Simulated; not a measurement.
Theory: DFT PBE, scalar-relativistic, plane waves, PAW. All cells share a 420 eV cutoff and Γ-centred k meshes spaced about 0.3 Å⁻¹ or finer (0.25 for metals, 2π included). No spin polarisation.

This relaxed BaTlN cell comes from a structure search over trial cells.

```cif
data_structure
_symmetry_space_group_name_H-M 'P4/nmm:1'
_symmetry_Int_Tables_number 129
_cell_length_a 4.2015
_cell_length_b 4.2015
_cell_length_c 8.6975
_cell_angle_alpha 90.000
_cell_angle_beta 90.000
_cell_angle_gamma 90.000
_cell_volume 153.54
loop_
_atom_site_label
_atom_site_type_symbol
_atom_site_symmetry_multiplicity
_atom_site_Wyckoff_symbol
_atom_site_fract_x
_atom_site_fract_y
_atom_site_fract_z
_atom_site_occupancy
Ba1 Ba 2 c 0.00000 0.50000 0.64600 1
Tl1 Tl 2 c 0.00000 0.50000 0.08685 1
N1 N 2 c 0.00000 0.50000 0.33808 1
```

**Question.** Is it a true minimum?

**Answer.** As far as tested, yes. The phonons on a 2×2×1 q mesh of the computed 6-atom cell show no imaginary mode. (Phonon run: 8×8×4 k mesh, Gaussian smearing of 0.10 eV.) After random moves of the atoms it relaxes back. The optical modes at Γ run from 51 to 482 cm⁻¹. Ba is surrounded by 1 N at 2.68 Å, 4 N at 2.97 Å, 5 Tl at 3.77–3.83 Å, 4 Ba at 3.91 Å and 4 Ba at 4.20 Å; Tl is surrounded by 1 N at 2.19 Å, 4 Tl at 3.33 Å and 5 Ba at 3.77–3.83 Å; N is surrounded by 1 Tl at 2.19 Å, 1 Ba at 2.68 Å and 4 Ba at 2.97 Å.

Spin–orbit coupling, which can matter for Tl, is left out. Phonons of metals hang on the k mesh and the smearing.

Wall-clock times, where recorded: PBE cell relaxation (6 atoms), 67 s on one thread; PBE phonon run, 2.6 min on 3 threads. They ran on Intel Xeon 6975P-C (Granite Rapids). Launch command of the longer: `dft run input.yaml --threads 3 --pin off --max-ram 7680MiB --backend cpu --events-out ev --progress --plain --runs-dir out`. The times give a sense of scale, and aren't a controlled comparison. The hosts were shared, and the program was a development build.
